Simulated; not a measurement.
Input and command of a plane-wave DFT calculation:

```yaml
crystal:
  lattice:
    - [4.2565940106, 0.0, 0.0]
    - [-2.1282970053, 3.6863185468, 0.0]
    - [0.0, 0.0, 10.3014897557]
  atoms:
    - { symbol: Mg, position: [0.0, 0.0, 0.0] }
    - { symbol: Se, position: [0.0, 0.0, 0.25] }
    - { symbol: Mg, position: [0.3333333333, 0.6666666667, 0.3333333333] }
    - { symbol: Se, position: [0.3333333333, 0.6666666667, 0.5833333333] }
    - { symbol: Mg, position: [0.6666666667, 0.3333333333, 0.6666666667] }
    - { symbol: Se, position: [0.6666666667, 0.3333333333, 0.9166666667] }
basis:
  ecutwfc: 420
kpoints:
  mp_grid: { grid: [6, 6, 3] }
hamiltonian:
  xc: pbe
scf:
  occupations: { method: gaussian, width: 0.02 }
output:
  forces: true
  stress: true
  eigenvalues: true
  populations: true
relax:
  adjacent_minimum: "off"
  f_tol: 0.01
  max_steps: 45
  cell: { stress_tol: 0.05 }
```

```bash
dft run input.yaml --threads 1 --pin off --max-ram 2560MiB --backend cpu --events-out ev --progress --plain --runs-dir out
```

Processor: AMD EPYC 7R43 64-Core Processor (Zen 3), 1 thread, on a host shared with other jobs.

Task: How long does it run, and how much memory does it take?

Result: About 50 s on 1 thread of AMD EPYC 7R43 64-Core Processor (Zen 3), with other jobs on the host, peak memory 0.53 GiB. It solves 47 bands at 17 k points (the mesh reduced by the symmetry that the task leaves, which can be less than the crystal's) with about 3185 plane waves (on the last cell), in 20 SCF iterations over 4 ionic steps.
